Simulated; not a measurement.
La$_{2}$SiF (P4/mmm)

Computed with DFT PBE, scalar-relativistic, plane waves, PAW.

Settings: cutoff 420 eV, Γ-centred mesh 10×10×12 on the computed 4-atom cell, Gaussian smearing of 0.10 eV; no spin polarisation.

The structure is relaxed at this level of theory with its symmetry kept, and needn't be the ground state of this composition.

```
La Si F
1.0
     5.04783    0.00000    0.00000
     0.00000    5.04783    0.00000
     0.00000    0.00000    3.96128
La Si F
2 1 1
Direct
  0.00000 0.50000 0.00009
  0.50000 0.00000 0.99991
  0.50000 0.50000 0.50000
  0.00000 0.00000 0.00000
```

(1) Formation energy from the elements' standard states (uncorrected)?

(2) Kohn–Sham band gap?

(3) Density of states at the Fermi level?

(4) Orbital (Löwdin) character within 0.5 eV of the Fermi level?

(5) Bader charge by site (e)?

Spin-orbit coupling is left out, which matters for the bands of heavy elements. Spin polarisation was left out, and a magnetic state may lie lower.

Answers

(1) -1.657 eV/atom.

(2) none (metal).

(3) 2.3 states/eV per cell.

(4) La 5d 69 %, La 4f 15 %, Si 3p 10 %.

(5) La (2 in the cell) 1.31, Si (1 in the cell) -1.78, F (1 in the cell) -0.85.

The cell was found from a structure generator's guess, not taken from experiment. Löwdin shares on free-atom orbitals overweight diffuse shells.

Wall-clock times with 4 atoms in the input, where recorded: PBE single point, 63 s; PBE cell relaxation, 2.7 min. They ran on one thread of Intel Xeon 6975P-C (Granite Rapids). Launch command: `dft run input.yaml --threads 1 --pin off --max-ram 2560MiB --backend cpu --events-out ev --progress --plain --runs-dir out`. This isn't a like-for-like benchmark. The hosts were shared, so the times are rough. The program was a development build.
